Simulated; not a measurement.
**Kick test of a cell of FePt₃**

The cell was reached from a generator's guess, though it ends in a space group that the Crystallography Open Database lists for this formula.

The calculation used DFT PBE, scalar-relativistic, plane waves, PAW. Plane waves to 420 eV, a k mesh through Γ of 12×12×12 on the computed 4-atom cell and Gaussian smearing (0.10 eV); collinear spin from starting moments 3.7 0.4 0.4 0.4 μB.

The cell below (4 atoms, space group Pm-3m (No. 221)) is relaxed within its symmetry.

```cif
data_structure
_symmetry_space_group_name_H-M 'P 1'
_symmetry_Int_Tables_number 1
_cell_length_a 3.9120
_cell_length_b 3.9120
_cell_length_c 3.9120
_cell_angle_alpha 90.000
_cell_angle_beta 90.000
_cell_angle_gamma 90.000
_cell_volume 59.87
loop_
_atom_site_label
_atom_site_type_symbol
_atom_site_fract_x
_atom_site_fract_y
_atom_site_fract_z
_atom_site_occupancy
Fe1 Fe 0.00000 0.00000 0.00000 1
Pt1 Pt 0.50000 0.00000 0.50000 1
Pt2 Pt 0.00000 0.50000 0.50000 1
Pt3 Pt 0.50000 0.50000 0.00000 1
```

For the test a repeat of it with 8 atoms (edges 3.91, 3.91, 7.82 Å) was strained at random (σ = 1.5 % a component), the atoms were moved at random (σ = 0.05 Å), and all was relaxed again on a coarse 6×6×4 mesh (in the run’s order of axes) with 0.20 eV smearing, with no symmetry imposed.

These runs have no spin–orbit coupling, which can matter for Pt. Another magnetic order may lie lower.

**Question.** What happens?

**Answer.** It returns, within 1 meV/atom of the unmoved cell on that mesh and with the same symmetry when read at 0.1 Å. So it is stable against the distortions that fit this cell and that this random move excites. Modes that don't fit the cell aren't tested.

Wall time of the runs, where recorded: PBE single point (8 atoms), 8.3 s; PBE cell relaxation (2 runs, 4 to 8 atoms), 17 s to 2.2 min each. They ran on 4 threads of AMD EPYC 9R45 (Zen 5). Launch command: `dft run input.yaml --threads 4 --pin off --max-ram 8192MiB --backend cpu --events-out ev --progress --plain --runs-dir out`. The times give a sense of scale, and aren't a controlled comparison. The hosts were shared, so the times are rough. The program was a development build.
